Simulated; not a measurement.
## From formation energies to a reaction energy: Al4Ni3Pd

Theory: DFT PBE, scalar-relativistic, plane waves, PAW. All cells share a 420 eV cutoff and Γ-centred k meshes spaced at most about 0.3 Å⁻¹ (about 0.25 or finer for metals, 2π included). No spin polarisation.

Energies over the elements count from the elements' standard structures at the same level, with no fitted energy shifts.

These are static total energies at zero pressure. A magnetic state wasn't ruled out in cells without spin, among them Al4Ni3Pd Im-3m.

A trial structure of Al4Ni3Pd (reached from: Ni/Pd ordered on a cell of AlNi; relaxed: space group Im-3m (No. 229), a = 5.894 Å) has a formation energy of -0.673 eV/atom. At its composition the lowest mixture among the elements and 17 reference phases computed alike (others may be missing) consists of these:

| phase | source | ΔE_f (eV/atom) |
| --- | --- | --- |
| AlNi (P4/mmm) | Materials Project | -0.653 |
| AlPd (P2_13) | Materials Project | -0.901 |

**Question.** Write the balanced decomposition and find its energy per atom, per formula unit and per mole of formula units.

**Answer.** Balancing Al, Ni and Pd gives Al4Ni3Pd → 3 AlNi + AlPd. The left side holds 8 atoms, and the products take 6/8 (AlNi) and 2/8 (AlPd) of them. The mixture therefore lies at 6/8 × (-0.653) + 2/8 × (-0.901) = -0.715 eV/atom. The reaction energy is -0.715 − (-0.673) = -0.042 eV/atom. Times 8 atoms that is -0.336 eV per Al4Ni3Pd, and times 96.485 it is -32 kJ per mole of Al4Ni3Pd. Decomposition is downhill, so the trial structure is unstable against this mixture.
